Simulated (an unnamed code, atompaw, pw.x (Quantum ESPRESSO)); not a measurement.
# Equation-of-state test of one PAW (atompaw) potential (Li (Z = 3))

| Property | Result |
| --- | --- |
| Element | Li (Z = 3) |
| Generator | atompaw 4.2.0.5 |
| Type | PAW |
| Functional | PBEsol |
| Relativity | scalar-relativistic |
| Frozen core | [He] |
| Valence charge | 1 |
| Reference configuration | 2s1 2p0 |
| Partial waves | 2s (bound): rc 3.00 bohr; 2s channel at 0.15 Ry: rc 3.00 bohr; 2p (bound, empty): rc 3.00 bohr; 2p channel at 0.45 Ry: rc 3.00 bohr |
| Local potential | bessel scheme, radius 2.25 bohr |
| Core correction | smooth core density matched at 2.00 bohr |
| Augmentation charge | besselshape compensation charge, radius 2.55 bohr; PAW radius 3.00 bohr; waves and projectors: custom polynom vanderbiltortho |

Atomic tests: cutoffs needed: 6 Ry and 6 Ry (the cutoffs (Ry, on a coarse ladder) from which the occupation-weighted sum of valence levels, in a spherical-Bessel basis at the reference potential, stays within 10 and 1 mRy of its value at 400 Ry); ghost test: no extra level below or beside the all-electron valence levels (s, p, d, f tested) (spherical-Bessel basis up to 400 Ry, 20 bohr box); lowest eigenvalue of the overlap operator: 0.38 (s channel).

Crystal test: diamond Li in pw.x 7.5, no spin, 8³ k-points, Fermi–Dirac smearing 0.01 Ry, cutoffs 40/400 Ry. The reference is all-electron LAPW (unnamed code) with the same functional, mesh and smearing; V0 and B0 come from Birch–Murnaghan fits to the pressures at five volumes. Errors are pseudo minus all-electron; Δ is the rms difference of the E(V) curves that follow from these fits, minima aligned, over ±6 % about the mean V0. Mesh and smearing are coarse, so the numbers serve the comparison and aren't converged zero-temperature values; the lattice is a test structure that the element need not adopt.

```json
{"V (Å³/atom)": "24.641", "P all-electron (GPa)": "0.28", "P pseudo (GPa)": "0.34"}
{"V (Å³/atom)": "25.290", "P all-electron (GPa)": "0.13", "P pseudo (GPa)": "0.18"}
{"V (Å³/atom)": "25.938", "P all-electron (GPa)": "-0.02", "P pseudo (GPa)": "0.04"}
{"V (Å³/atom)": "26.586", "P all-electron (GPa)": "-0.14", "P pseudo (GPa)": "-0.10"}
{"V (Å³/atom)": "27.235", "P all-electron (GPa)": "-0.26", "P pseudo (GPa)": "-0.22"}
```

All-electron: a0 = 5.914 Å (V0 = 25.86 Å³/atom), B0 = 5.4 GPa.

Pseudopotential: mean pressure error (GPa): +0.05; a0 (Å): 5.933; a0 error (%): +0.32; B0 error (%): +0.6; Δ (meV/atom): 0.3. The largest radius (3.00 bohr) exceeds half the bond length (2.42 bohr), so the spheres overlap, which is one possible source of error among others.

Question: At the middle volume, how do free energy and pressure move when the wave cutoff is lowered (ecutrho held at 400 Ry)?

Answer:

```tsv
cutoff (Ry)	shift of F (meV/atom)	shift of P (GPa)
18	+0.0	+0.00
24	+0.0	+0.00
32	+0.0	+0.00
```

The run at the middle volume (29 k-points, 6 iterations) took about 4.1 s on one core of a shared host (Intel(R) Xeon(R) 6975P-C, 192 threads, 1512 GiB, load 71).
